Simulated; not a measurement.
Runs of the program on TiAs. It takes space group Cmmm (No. 65, orthorhombic). The conventional cell has a = 3.654 Å, b = 4.856 Å, c = 3.542 Å, α = 90.00°, β = 90.00°, γ = 90.00°. Ti (site symmetry mmm) is surrounded by 4 As at 2.54 Å. As (site symmetry mmm) has 4 Ti at 2.54 Å as nearest neighbours. The cell was built by a generator and needn't be a form met in nature.

| level | cutoff (eV) | gap on the mesh (eV) | pressure (GPa) |
| --- | --- | --- | --- |
| HSE06 | 420 | none | 2.9 |
| PBEsol | 420 | none | (a) |
| PBE0 | 420 | none | (b) |
| r2SCAN | 500 | none | 5.2 |
| LDA | 420 | none | -2.4 |

Alike in all rows: task projected density of states; potentials or basis built-in PAW; no spin polarisation; cell as given; k mesh 5 × 5 × 4; smearing fermi-dirac 0.05 eV; the mesh is coarse, so values aren't converged.

**Question.** Fill in the values left out.

**Answer.** (a) 1.2; (b) 2.8.

Caveats: all runs use coarse meshes; the PAW data sets come from PBE, with cores solved anew for the run's functional, which leaves a small shift of forces and pressure; the density of states is complete only up to the lowest level of the last band computed; the thresholds are loose for stress (some runs).

A k mesh can miss the band edges, and the runs leave out spin-orbit coupling on As.

A gap of «none» marks a metal or a gap under the smearing width.

Time and hardware: 5 timed runs behind this (inputs of 2 atoms) needed 2.3 to 49 s of wall time each (median 5.6 s), on 2 threads of AMD EPYC 7R43 (Zen 3). Launch command: `dft run input.yaml --threads 2 --pin off --max-ram 5632MiB --backend cpu --events-out ev --progress --plain --runs-dir out`. The hosts were shared with other jobs. The program was a development build.
